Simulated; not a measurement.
Li interstitial in LuH2, calculated

All numbers are calculated (PBEsol, no spin polarisation, no spin-orbit coupling; PAW set soft_2, 420 eV, k-mesh 4×4×4), not measured.

The relaxed host crystal (no gap at this level of theory):

```cif
data_structure
_symmetry_space_group_name_H-M 'P 1'
_symmetry_Int_Tables_number 1
_cell_length_a 3.5060
_cell_length_b 3.5060
_cell_length_c 3.5060
_cell_angle_alpha 60.000
_cell_angle_beta 60.000
_cell_angle_gamma 60.000
_cell_volume 30.47
loop_
_atom_site_label
_atom_site_type_symbol
_atom_site_fract_x
_atom_site_fract_y
_atom_site_fract_z
_atom_site_occupancy
Lu1 Lu 0.00000 0.00000 0.00000 1
H1 H 0.25000 0.25000 0.25000 1
H2 H 0.75000 0.75000 0.75000 1
```

Supercell of 24 atoms, rows of the matrix [[0,-2,2],[0,0,2],[-2,0,2]] times the cell vectors; Li interstitial at (0.500, 0.500, 0.500) in fractions of the cell above. Atoms are relaxed at the host's cell, from a start shaken by 0.05 Å near the defect.

How does the lattice relax around the defect?

Distances from the added Li (Å), by shell of the perfect crystal:

```csv
shell,perfect crystal,"relaxed, charge 0"
8 H,2.15,2.04 (2.03 to 2.05)
6 Lu,2.48,2.59
```

```
charge  gap of the cell on the mesh (eV)
     0                              0.00
```

Formation energy of the neutral defect: 1.73 eV, taking atoms from and to the elements' standard states (no corrections for gases), so it belongs to those chemical potentials alone.

Caveats: small supercell, so energies and levels can be off by tenths of an eV; one random start near the defect, so other minima are possible.

The eight hydrogens around the interstitial move in from 2.15 to about 2.04 Å, while the six Lu neighbours retreat from 2.48 to 2.59 Å. This opposite motion is what electrostatics predicts for a Li⁺-like ion in an ionic-metallic hydride: it attracts hydridic H and repels the Lu cations. The Li valence electron probably enters the Lu 5d-derived conduction band, which is already partly filled in the dihydride, so no localised donor level is expected.

The octahedral site is the one that takes up extra hydrogen on the way to the trihydride, but there the guest is an anion attracted by the surrounding Lu. Li lacks that stabilisation, and the close cation contacts probably contribute much of the 1.73 eV cost. Insertion from Li metal is thus clearly unfavourable, and with hydrogen at its standard state, lithium hydride as the Li source would make it more so. Whether Li would rather replace Lu remains open.

Wall times, where recorded: PBEsol cell relaxation (3 atoms), 2.5 s; PBEsol single point (24 atoms), 4 s; PBEsol relaxation (25 atoms), 99 s. They ran on 8 threads of AMD EPYC 7R43 (Zen 3). Launch command: `dft run input.yaml --threads 8 --pin off --max-ram 14336MiB --backend cpu --events-out ev --progress --plain --runs-dir out`. This isn't a like-for-like benchmark. The machines were shared, so the times are rough. The program was a development build.
